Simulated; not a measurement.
Theory: DFT PBE, scalar-relativistic, plane waves, PAW. Settings: cutoff 420 eV, Γ-centred meshes spaced at most about 0.3 Å⁻¹, and about 0.25 Å⁻¹ or finer for metals (2π included), Gaussian smearing. Spin is collinear in cells that carry moments; the others ran without spin or lost their moments.

Each guess is relaxed in cell and atoms at zero pressure, on a coarse mesh first where it starts far from rest and then on a converged one. The steps can't lower the symmetry of the start, but it can rise. Energies are static (0 K, no zero-point motion).

Two unrelaxed guesses for ZrHF3:

Guess 1.

Space group P4mm (No. 99). a = 3.564 Å, b = 3.564 Å, c = 4.380 Å, α = 90.00°, β = 90.00°, γ = 90.00°
| atom | site | symmetry | x | y | z |
| --- | --- | --- | --- | --- | --- |
| Zr | 1a | 4mm | 0.0000 | 0.0000 | 0.0000 |
| H | 1b | 4mm | 0.5000 | 0.5000 | 0.5708 |
| F | 2c | 2mm. | 0.5000 | 0.0000 | 0.8806 |
| F | 1a | 4mm | 0.0000 | 0.0000 | 0.3580 |

Guess 2.

Space group R-3m:H (No. 166). a = 5.284 Å, b = 5.284 Å, c = 6.539 Å, α = 90.00°, β = 90.00°, γ = 120.00°
| atom | site | symmetry | x | y | z |
| --- | --- | --- | --- | --- | --- |
| Zr | 3a | -3m | 0.0000 | 0.0000 | 0.0000 |
| H | 3b | -3m | 0.3333 | 0.6667 | 0.1667 |
| F | 9e | .2/m | 0.0000 | 0.5000 | 0.0000 |

Question: Do they relax into the same structure? If not, which is lower?

Answer: No. Guess 1 ends lower, by 1.09 eV/atom. Guess 1: P4mm at 11.1 Å³/atom → P4mm at 14.3 Å³/atom; Guess 2: R-3m at 10.5 Å³/atom → Pm-3m (cubic perovskite type) at 9.3 Å³/atom. Counting F or H atoms around Zr (for each partner element, those within 1.25 times its shortest distance or 1.15 times the sum of covalent radii, where it is the nearest in units of that sum or under 1.3; a plus sign parts groups by distance over the sum of covalent radii), the end of guess 1 has Zr 5+4 and the end of guess 2 has Zr 12. End of guess 1. Conventional cell: a = 3.563 Å, c = 5.622 Å. Around Zr lie 1 F at 1.89 Å, 4 F at 2.08 Å and 4 H at 2.61 Å; around H lie 4 F at 2.50 Å, 4 Zr at 2.61 Å and 4 F at 2.80 Å; F on a site of symmetry 2mm is surrounded by 2 Zr at 2.08 Å, 2 H at 2.50 Å and 4 F at 2.52 Å; 1 more site not described. End of guess 2. Conventional cell: a = 3.601 Å. Around Zr lie 12 F at 2.55 Å; H is surrounded by 6 F at 1.80 Å (long against the sum of covalent radii); around F lie 2 H at 1.80 Å, 4 Zr at 2.55 Å and 8 F at 2.55 Å.

Ends held by symmetry can be saddle points. Neither end is the lowest form computed: that has space group R3m (No. 160) and lies 200 meV/atom below the better end. No dispersion correction is applied, so the spacing and binding between layers, chains or molecules are poorly described (P4mm), and this can change margins and order among such cells. With hydrogen, zero-point motion can shift such differences by 10 meV/atom or more. Another magnetic order may lie lower. Some candidate types were left out of the draw beforehand, so a known form may be missing.
